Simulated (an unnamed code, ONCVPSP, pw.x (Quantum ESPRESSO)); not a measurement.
Equation-of-state test of one ONCV potential (nitrogen)

| Property | Result |
| --- | --- |
| Element | N (Z = 7) |
| Generator | ONCVPSP 4.0.1.1 (patched build) |
| Type | optimised norm-conserving Vanderbilt (ONCV) |
| Functional | PBEsol |
| Relativity | scalar-relativistic |
| Frozen core | [He] |
| Valence charge | 5 |
| Reference configuration | 2s2 2p3 |
| Partial waves | 2s: rc 1.05 bohr, ncon 3, nbas 7, qcut 7.5 1/bohr, 3 projectors, debl 1 Ha; 2p: rc 2.40 bohr, ncon 4, nbas 7, qcut 6.8 1/bohr, 1 projector; d scattering state at 0.31 Ha: rc 2.25 bohr, ncon 4, nbas 8, qcut 3.7 1/bohr, 2 projectors, debl 3.2 Ha |
| Local potential | polynomial inside 0.65 bohr (lpopt 3, dvloc0 0 Ha) |
| Core correction | Teter function, fcfact 5, rcfact 1.4 |

Crystal test: bcc N in pw.x 7.5, no spin, 18³ k-points, Fermi–Dirac smearing 0.01 Ry, cutoffs 100/400 Ry. The reference is all-electron LAPW (unnamed code) with the same functional, mesh and smearing; V0 and B0 come from Birch–Murnaghan fits to the pressures at five volumes. Errors are pseudo minus all-electron; Δ is the rms difference of the E(V) curves that follow from these fits, minima aligned, over ±6 % about the mean V0. Mesh and smearing are coarse, so the numbers serve the comparison and aren't converged zero-temperature values; the lattice is a test structure that the element need not adopt. Spin polarisation is left out.

```tsv
V (Å³/atom)	P all-electron (GPa)	P pseudo (GPa)
6.552	11.27	15.52
6.725	4.87	8.96
6.897	-0.77	3.17
7.069	-5.74	-1.95
7.242	-10.12	-6.48
```

All-electron: a0 = 2.395 Å (V0 = 6.87 Å³/atom), B0 = 214.6 GPa.

Pseudopotential: mean pressure error (GPa): +3.94; a0 (Å): 2.410; a0 error (%): +0.62; B0 error (%): -4.4; Δ (meV/atom): 5.9. The largest radius (2.40 bohr) exceeds half the bond length (1.96 bohr), so the spheres overlap, which is one possible source of error among others. This is a poor potential for the solid. Atomic configuration tests: 1 of 4 tests not solved or not reliable.

**Question.** At the middle volume, how do free energy and pressure move when the wave cutoff is lowered (ecutrho kept at four times it)?

**Answer.**

| cutoff (Ry) | shift of F (meV/atom) | shift of P (GPa) |
| --- | --- | --- |
| 45 | +65.6 | -8.00 |
| 60 | +5.4 | -0.25 |
| 80 | +2.8 | -0.11 |

Input at the middle volume:

```
&control
  calculation='scf', prefix='x', pseudo_dir='./', outdir='./tmp', tstress=.true., disk_io='none'
/
&system
  ibrav=0, nat=1, ntyp=1, ecutwfc=100, ecutrho=400, nbnd=9,
  occupations='smearing', smearing='fd', degauss=0.01
/
&electrons
  conv_thr=1e-09, mixing_beta=0.4, electron_maxstep=70
/
ATOMIC_SPECIES
N 1.0 N.UPF
CELL_PARAMETERS angstrom
  -1.19913132 1.19913132 1.19913132
  1.19913132 -1.19913132 1.19913132
  1.19913132 1.19913132 -1.19913132
ATOMIC_POSITIONS crystal
N 0.0000 0.0000 0.0000
K_POINTS automatic
18 18 18 0 0 0
```

```bash
pw.x < N.scf.in > N.scf.out
```

Lines of the output:

```
Message from routine setup:
     using ibrav=0 with symmetry is DISCOURAGED, use correct ibrav instead
     lattice parameter (alat)  =       3.9249  a.u.
     unit-cell volume          =      46.5433 (a.u.)^3
     number of electrons       =         5.00
     number of Kohn-Sham states=            9
     kinetic-energy cutoff     =     100.0000  Ry
     charge density cutoff     =     400.0000  Ry
     scf convergence threshold =      1.0E-09
     Exchange-correlation= PBESOL
     number of k points=   195  Fermi-Dirac smearing, width (Ry)=  0.0100
     iteration #  1     ecut=   100.00 Ry     beta= 0.40
     c_bands:  1 eigenvalues not converged
     c_bands:  1 eigenvalues not converged
     total energy              =     -19.86189682 Ry
     estimated scf accuracy    <       0.00032511 Ry
     iteration #  2     ecut=   100.00 Ry     beta= 0.40
     total energy              =     -19.86195661 Ry
     estimated scf accuracy    <       0.00011305 Ry
     iteration #  3     ecut=   100.00 Ry     beta= 0.40
     total energy              =     -19.86196180 Ry
     estimated scf accuracy    <       0.00000168 Ry
     iteration #  4     ecut=   100.00 Ry     beta= 0.40
     total energy              =     -19.86196223 Ry
     estimated scf accuracy    <          2.3E-09 Ry
     iteration #  5     ecut=   100.00 Ry     beta= 0.40
     total energy              =     -19.86196227 Ry
     estimated scf accuracy    <          2.0E-09 Ry
     iteration #  6     ecut=   100.00 Ry     beta= 0.40
     total energy              =     -19.86196227 Ry
     estimated scf accuracy    <          3.6E-09 Ry
     iteration #  7     ecut=   100.00 Ry     beta= 0.40
     the Fermi energy is     9.9684 ev
!    total energy              =     -19.86196227 Ry
     estimated scf accuracy    <          2.8E-10 Ry
     smearing contrib. (-TS)   =      -0.00230870 Ry
     The total energy is F=E-TS. E is the sum of the following terms:
     one-electron contribution =       4.31484131 Ry
     hartree contribution      =       1.30439796 Ry
     xc contribution           =      -5.40395010 Ry
     ewald contribution        =     -20.07494274 Ry
     convergence has been achieved in   7 iterations
          total   stress  (Ry/bohr**3)                   (kbar)     P=       31.71
     Message from routine punch:
     Nothing written, as per user request (disk_io='none')
```

The run at the middle volume (195 k-points, 7 iterations) took about 12 s on one core of a shared host (Intel(R) Xeon(R) 6975P-C, 192 threads, 378 GiB, load 88).
